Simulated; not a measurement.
# Thickness series of a Cd/MgO/TiB2 junction, part 2 of 6

Aim: the conductance of Cd/MgO/TiB2 junctions as the barrier thickens. The lower electrode is Cd hcp(0001), the upper one TiB2 AlB2(0001); the barrier is MgO rock salt(111) (Mg and O faces). In the first transport cell, after relaxation, the nearest pair of electrode and barrier is Cd–Mg at 3.07 Å, at a slant, at the lower face and Ti–O at 1.86 Å, along the normal, at the upper one. All share a net of side 3.005 Å, which strains the lower electrode by -0.8 %, the upper one by -0.8 % and the barrier by +0.0 %, against typed lattice constants near PBE's. The first steps treat the bulk electrodes alone.

PBE DFT, plane waves, PAW files (the session's first sound run).

So far: The starting structure; Layer spacing of the electrode, 2 atoms, electrode Cd hcp(0001); Layer spacing of the electrode, 3 atoms, electrode TiB2 AlB2(0001).

### 4. Relaxing the interfaces

System of this step: Cd/MgO/TiB2. The cell holds 16 atoms: 4 Cd, 3 Mg, 3 O, 2 Ti and 4 B. Its edges and angles: a = 3.005 Å, b = 3.005 Å, c = 40.241 Å, α = 90.0°, β = 90.0°, γ = 120.0°. Vacuum lies along c.

The starting distances are typed guesses, too rough for a quantity that is exponential in distance. A short slab in vacuum serves: only the barrier and the layers next to it are taken over, and later cells can add or drop layers in the barrier's middle. The dipole correction removes the field that unlike faces would set up across the vacuum.

Input file input.yaml:

```yaml
crystal:
  lattice:
    - [3.005, 0.0, 0.0]
    - [-1.5025, 2.6024063384, 0.0]
    - [0.0, 0.0, 40.2407899183]
  atoms:
    - { symbol: Cd, position: [0.0, 0.0, 0.1988032545] }
    - { symbol: Cd, position: [0.33333333, 0.66666667, 0.2700359615] }
    - { symbol: Cd, position: [0.0, 0.0, 0.3412686684] }
    - { symbol: Cd, position: [0.33333333, 0.66666667, 0.4125013754] }
    - { symbol: Mg, position: [0.66666667, 0.33333333, 0.4702484579] }
    - { symbol: O, position: [0.0, 0.0, 0.5007381071] }
    - { symbol: Mg, position: [0.33333333, 0.66666667, 0.5312277563] }
    - { symbol: O, position: [0.66666667, 0.33333333, 0.5617174055] }
    - { symbol: Mg, position: [0.0, 0.0, 0.5922070547] }
    - { symbol: O, position: [0.33333333, 0.66666667, 0.6226967039] }
    - { symbol: Ti, position: [0.33333333, 0.66666667, 0.6801011437] }
    - { symbol: B, position: [0.66666667, 0.33333333, 0.7204663443] }
    - { symbol: B, position: [0.0, 0.0, 0.7204663443] }
    - { symbol: Ti, position: [0.33333333, 0.66666667, 0.7608315449] }
    - { symbol: B, position: [0.66666667, 0.33333333, 0.8011967455] }
    - { symbol: B, position: [0.0, 0.0, 0.8011967455] }
kpoints:
  mp_grid: { grid: [12, 12, 1] }
scf:
  occupations: { method: fermi_dirac, width: 0.1 }
  max_iter: 150
hamiltonian:
  xc: pbe
efield:
  axis: 3
  dipole_correction: true
relax:
  f_tol: 0.04
  max_steps: 60
output:
  forces: true
```

The run is started by

```
> dft run input.yaml --threads 4 --pin off --max-ram 10240MiB --backend cpu --events-out ev --progress --plain --runs-dir out
```

Numbers of over 12 decimals in the logs are rounded to 6 here.

What it wrote:

```text
[...]
Crystal: 16 atoms, lattice volume = 314.692 Å³
Basis set: ecut = 420 eV, 5943 PW (Γ), exchange–correlation on 48×48×540 points (8 copies of the dense FFT grid, shifted against one another)
Bands: 99, of which v1, the nominal top of the filled ones, is band 82 counted from 1 (81 counted from 0)
Symmetry: 6 space group operations
[...]
k-points: 19 of 144 (time reversal used)
[...]
SCF iter   1: F=—  HF=-46124.599179 eV  |F-HF|=—  |Δ(HF+E_count)|=         —  Δρ=1.65e-2  dr2=1.07e2  ethr=1.77e-3  p=-0.044 e·Å  D=-2.53e-2 V/Å  ΔV_dip=1.02 eV  dr2_dipole=1.18e2  V_vac-E_F(+/−)=5.87/4.84 eV  ⟨swp⟩=8.9  Hψ=8283  notcnv=0  defer=20
efield: sawtooth ramp at fractional position 0.9500 (placed from the atoms, in the widest stretch of the axis that holds none; the zero of the levels goes with the place), width 0.1000; the density the first Hamiltonian is built on has a dipole p = -0.044 e·Å; the dipole correction subtracts the counter field D = -2.53e-2 V/Å, which shifts the + side's vacuum level by +1.02 eV against the − side's; the planar-averaged density in the ramp window peaks in size at 1.1e-4 e/Å³
[...]
SCF iter   2: F=—  HF=-46124.309123 eV  |F-HF|=—  |Δ(HF+E_count)|=   2.90e-1  Δρ=1.69e-2  dr2=4.56e1  ethr=1.77e-3  p=-0.201 e·Å  D=-1.16e-1 V/Å  ΔV_dip=4.66 eV  dr2_dipole=6.01e1  V_vac-E_F(+/−)=7.06/2.41 eV  ⟨swp⟩=2.9  Hψ=2419  notcnv=0  defer=57
[...]
SCF iter   8: F=-46123.786754 eV  HF=-46123.786783 eV  |F-HF|=2.94e-5  |Δ(HF+E_count)|=   5.39e-6  Δρ=8.10e-5  dr2=3.06e-5  ethr=2.44e-8  p=-0.107 e·Å  D=-6.18e-2 V/Å  ΔV_dip=2.49 eV  dr2_dipole=2.82e-6  V_vac-E_F(+/−)=6.31/3.83 eV  ⟨swp⟩=3.7  Hψ=7257  notcnv=0
SCF 1 converged in 8 iterations: F = -46123.786754 eV  dr2 = 3.06e-5
[...]
relax step   1: F+E_penalty+E_count = -46123.78675397 eV  Δ(F+E_penalty+E_count) = +0.000e0 eV  max|allowed force component| = 3.346e0 eV/Å  Δτ_max = 0.0000 Å  (8 SCF iters, dr2 threshold 4.00e-5 eV, accepted)
[...]
SCF iter   1: F=—  HF=-46125.414880 eV  |F-HF|=—  |Δ(HF+E_count)|=         —  Δρ=1.38e-2  dr2=2.82e0  ethr=1.72e-3  p=-0.107 e·Å  D=-6.18e-2 V/Å  ΔV_dip=2.49 eV  dr2_dipole=9.78e-1  V_vac-E_F(+/−)=6.20/3.71 eV  ⟨swp⟩=1.0  Hψ=7376  notcnv=0  defer=48
efield: sawtooth ramp at fractional position 0.9500 (handed on by an earlier solve), width 0.1000; the density the first Hamiltonian is built on has a dipole p = -0.107 e·Å; the dipole correction subtracts the counter field D = -6.18e-2 V/Å, which shifts the + side's vacuum level by +2.49 eV against the − side's; the planar-averaged density in the ramp window peaks in size at 8.5e-6 e/Å³
[...]
SCF iter   2: F=—  HF=-46125.205141 eV  |F-HF|=—  |Δ(HF+E_count)|=   2.10e-1  Δρ=8.35e-3  dr2=5.29e-1  ethr=1.72e-3  p=-0.102 e·Å  D=-5.88e-2 V/Å  ΔV_dip=2.36 eV  dr2_dipole=5.88e-2  V_vac-E_F(+/−)=6.17/3.80 eV  ⟨swp⟩=3.6  Hψ=3385  notcnv=0  defer=46
[...]
SCF iter   7: F=-46125.082639 eV  HF=-46125.082682 eV  |F-HF|=4.30e-5  |Δ(HF+E_count)|=   1.06e-5  Δρ=9.63e-5  dr2=4.70e-5  ethr=6.10e-8  p=-0.104 e·Å  D=-5.96e-2 V/Å  ΔV_dip=2.40 eV  dr2_dipole=1.01e-5  V_vac-E_F(+/−)=6.22/3.82 eV  ⟨swp⟩=3.7  Hψ=7227  notcnv=0
SCF 2 converged in 7 iterations: F = -46125.082639 eV  dr2 = 4.70e-5
relax step   2: F+E_penalty+E_count = -46125.08263899 eV  Δ(F+E_penalty+E_count) = -1.296e0 eV  max|allowed force component| = 1.134e0 eV/Å  Δτ_max = 0.1946 Å  (7 SCF iters, dr2 threshold 1.00e-4 eV, accepted)
[...]
SCF iter   8: F=-46125.295045 eV  HF=-46125.295059 eV  |F-HF|=1.39e-5  |Δ(HF+E_count)|=   2.58e-5  Δρ=6.26e-5  dr2=2.14e-5  ethr=4.90e-8  p=-0.099 e·Å  D=-5.69e-2 V/Å  ΔV_dip=2.29 eV  dr2_dipole=7.91e-6  V_vac-E_F(+/−)=6.13/3.84 eV  ⟨swp⟩=3.1  Hψ=6978  notcnv=0
SCF 3 converged in 8 iterations: F = -46125.295045 eV  dr2 = 2.14e-5
relax step   3: F+E_penalty+E_count = -46125.29504526 eV  Δ(F+E_penalty+E_count) = -2.124e-1 eV  max|allowed force component| = 2.320e0 eV/Å  Δτ_max = 0.1926 Å  (8 SCF iters, dr2 threshold 8.04e-5 eV, accepted)
[...]
relax step   4: F+E_penalty+E_count = -46125.35844321 eV  Δ(F+E_penalty+E_count) = -6.340e-2 eV  max|allowed force component| = 1.500e0 eV/Å  Δτ_max = 0.1097 Å  (7 SCF iters, dr2 threshold 1.00e-4 eV, accepted)
[...]
relax step   5: F+E_penalty+E_count = -46125.41689252 eV  Δ(F+E_penalty+E_count) = -5.845e-2 eV  max|allowed force component| = 1.602e-1 eV/Å  Δτ_max = 0.0457 Å  (6 SCF iters, dr2 threshold 1.00e-4 eV, accepted)
[...]
relax step   6: F+E_penalty+E_count = -46125.42016260 eV  Δ(F+E_penalty+E_count) = -3.270e-3 eV  max|allowed force component| = 9.990e-2 eV/Å  Δτ_max = 0.0197 Å  (6 SCF iters, dr2 threshold 1.60e-6 eV, accepted)
[...]
relax step   7: F+E_penalty+E_count = -46125.42077339 eV  Δ(F+E_penalty+E_count) = -6.108e-4 eV  max|allowed force component| = 1.398e-1 eV/Å  Δτ_max = 0.0171 Å  (8 SCF iters, accepted)
[...]
relax step   8: F+E_penalty+E_count = -46125.42235845 eV  Δ(F+E_penalty+E_count) = -1.585e-3 eV  max|allowed force component| = 2.839e-2 eV/Å  Δτ_max = 0.0131 Å  (6 SCF iters, dr2 threshold 7.60e-6 eV, accepted)
[...]
SCF iter   4: F=-46125.422359 eV  HF=-46125.422359 eV  |F-HF|=2.71e-8  |Δ(HF+E_count)|=   2.14e-8  Δρ=2.98e-6  dr2=3.53e-8  ethr=6.10e-11  p=-0.099 e·Å  D=-5.68e-2 V/Å  ΔV_dip=2.29 eV  dr2_dipole=3.38e-9  V_vac-E_F(+/−)=6.11/3.82 eV  ⟨swp⟩=5.7  Hψ=6305  notcnv=0
SCF 9 converged in 4 iterations: F = -46125.422359 eV  dr2 = 3.53e-8
relax step   9: F+E_penalty+E_count = -46125.42235909 eV  Δ(F+E_penalty+E_count) = -6.426e-7 eV  max|allowed force component| = 2.831e-2 eV/Å  Δτ_max = 0.0000 Å  (4 SCF iters, accepted)
SCF converged after 4 iterations
Free energy (F): -46125.422359 eV
[...]
Internal energy: -46125.271895 eV  (E = F + TS)
E sigma→0 (E₀):  -46125.347127 eV
Entropy (-TS):   -0.150464 eV (-9.404 meV/atom)
Fermi energy:    6.632008 eV
Dipole field:    D = -0.056869 V/Å  (p = -0.098901 e·Å, saw-weighted, corrected)
Work function:   Φ+ = 6.1116 eV   Φ− = 3.8231 eV
Levels:          The Fermi level and band energies are counted from a zero that moves with the ramp; work functions are not
[...]
--- Forces (eV/Å), atoms counted from 1 ---
  atom   1  Cd     0.00000000    -0.00000000     0.00104588
  atom   2  Cd    -0.00000000     0.00000000     0.00033432
  atom   3  Cd     0.00000000    -0.00000000    -0.00207986
  atom   4  Cd    -0.00000000     0.00000000     0.00630226
  atom   5  Mg    -0.00000000     0.00000000    -0.02830821
  atom   6  O      0.00000000    -0.00000000     0.02701379
  atom   7  Mg    -0.00000000     0.00000000     0.00616032
  atom   8  O     -0.00000000     0.00000000    -0.00790638
  atom   9  Mg    -0.00000000     0.00000000     0.01167969
  atom  10  O      0.00000000    -0.00000000    -0.00812209
  atom  11  Ti    -0.00000000     0.00000000    -0.00466240
  atom  12  B     -0.00000000     0.00000000    -0.00248623
  atom  13  B      0.00000000    -0.00000000    -0.00120734
  atom  14  Ti     0.00000000    -0.00000000     0.00100133
  atom  15  B     -0.00000000     0.00000000     0.00057983
  atom  16  B      0.00000000    -0.00000000     0.00075187
  max |Σ_I F_I| component: 9.68e-5 eV/Å
--- Relaxed structure (9 steps of the walk, 9 accepted, 0 SCFs on fresh bases) ---
  F+E_penalty+E_count = -46125.42235909 eV   max|allowed force component| = 2.831e-2 eV/Å
  atoms:
    - { symbol: Cd, position: [-1.7768257931818068e-17, -3.238150491936623e-17, 0.200287] }
    - { symbol: Cd, position: [0.333333, 0.666667, 0.273036] }
[...]
- { symbol: Cd, position: [0.333333, 0.666667, 0.414739] }
    - { symbol: Mg, position: [0.666667, 0.333333, 0.477565] }
    - { symbol: O, position: [-1.565132416190196e-17, -3.2381504919366276e-17, 0.506494] }
    - { symbol: Mg, position: [0.333333, 0.666667, 0.539254] }
    - { symbol: O, position: [0.666667, 0.333333, 0.567643] }
    - { symbol: Mg, position: [-1.4384624364695577e-17, -3.238150491936627e-17, 0.600519] }
    - { symbol: O, position: [0.333333, 0.666667, 0.626554] }
    - { symbol: Ti, position: [0.333333, 0.666667, 0.672681] }
    - { symbol: B, position: [0.666667, 0.333333, 0.712492] }
    - { symbol: B, position: [-2.2454632859877585e-17, -3.2381504919366264e-17, 0.712494] }
    - { symbol: Ti, position: [0.333333, 0.666667, 0.753786] }
    - { symbol: B, position: [0.666667, 0.333333, 0.791526] }
[...]
```

The job ended after 1.9 min (4 threads of Arm Neoverse V1, shared host; peak memory 1.2 GiB).

This run has no spin polarisation, although Ti can carry a moment.

Step by step:

```csv
step,energy less that of the first step (eV),largest force component (eV/Å)
1,0.0000,3.3462
2,-1.2959,1.1339
3,-1.5083,2.3199
4,-1.5717,1.5004
5,-1.6301,0.1602
6,-1.6334,0.0999
7,-1.6340,0.1398
8,-1.6356,0.0284
9,-1.6356,0.0283
```

Forces are held to the 6 operations that the run works with; a distortion that breaks them can't arise in this run.

The atoms that moved most (Å):

```csv
atom,dx,dy,dz,length
B16,0.000,0.000,-0.389,0.389
B15,0.000,0.000,-0.389,0.389
Mg9,0.000,0.000,0.334,0.334
Mg7,0.000,0.000,0.323,0.323
B12,0.000,0.000,-0.321,0.321
B13,0.000,0.000,-0.321,0.321
Ti11,0.000,0.000,-0.299,0.299
Mg5,0.000,0.000,0.294,0.294
```

Final coordinates:

```cif
data_structure
_symmetry_space_group_name_H-M 'P 1'
_symmetry_Int_Tables_number 1
_cell_length_a 3.0050
_cell_length_b 3.0050
_cell_length_c 40.2408
_cell_angle_alpha 90.000
_cell_angle_beta 90.000
_cell_angle_gamma 120.000
_cell_volume 314.69
loop_
_atom_site_label
_atom_site_type_symbol
_atom_site_fract_x
_atom_site_fract_y
_atom_site_fract_z
_atom_site_occupancy
Cd1 Cd 0.00000 0.00000 0.20029 1
Cd2 Cd 0.33333 0.66667 0.27304 1
Cd3 Cd 0.00000 0.00000 0.34511 1
Cd4 Cd 0.33333 0.66667 0.41474 1
Mg5 Mg 0.66667 0.33333 0.47756 1
O6 O 0.00000 0.00000 0.50649 1
Mg7 Mg 0.33333 0.66667 0.53925 1
O8 O 0.66667 0.33333 0.56764 1
Mg9 Mg 0.00000 0.00000 0.60052 1
O10 O 0.33333 0.66667 0.62655 1
Ti11 Ti 0.33333 0.66667 0.67268 1
B12 B 0.66667 0.33333 0.71249 1
B13 B 0.00000 0.00000 0.71249 1
Ti14 Ti 0.33333 0.66667 0.75379 1
B15 B 0.66667 0.33333 0.79153 1
B16 B 0.00000 0.00000 0.79152 1
```

Numbers from this step:

```yaml
free_energy: -46125.4224 eV
fermi_energy: 6.632 eV
work_function_upper_face: 6.112 eV
work_function_lower_face: 3.823 eV
dipole_moment: -0.09890 e·Å
dipole_field: -0.05687 V/Å
```

The largest force component on a free atom ends at 0.028 eV/Å. The work functions of the outer faces are 3.82 and 6.11 eV.

(Continued in part 3 of 6.)

[Logs are printed without paths, hosts, clocks, repeated set-up lines and the standing remarks that a program may print on its own settings, such as how far it seeks lower states.]

[Hosts, paths, dates, database ids (printed as entryN), source tags and the programs' standing remarks are cut or masked in the printed files.]
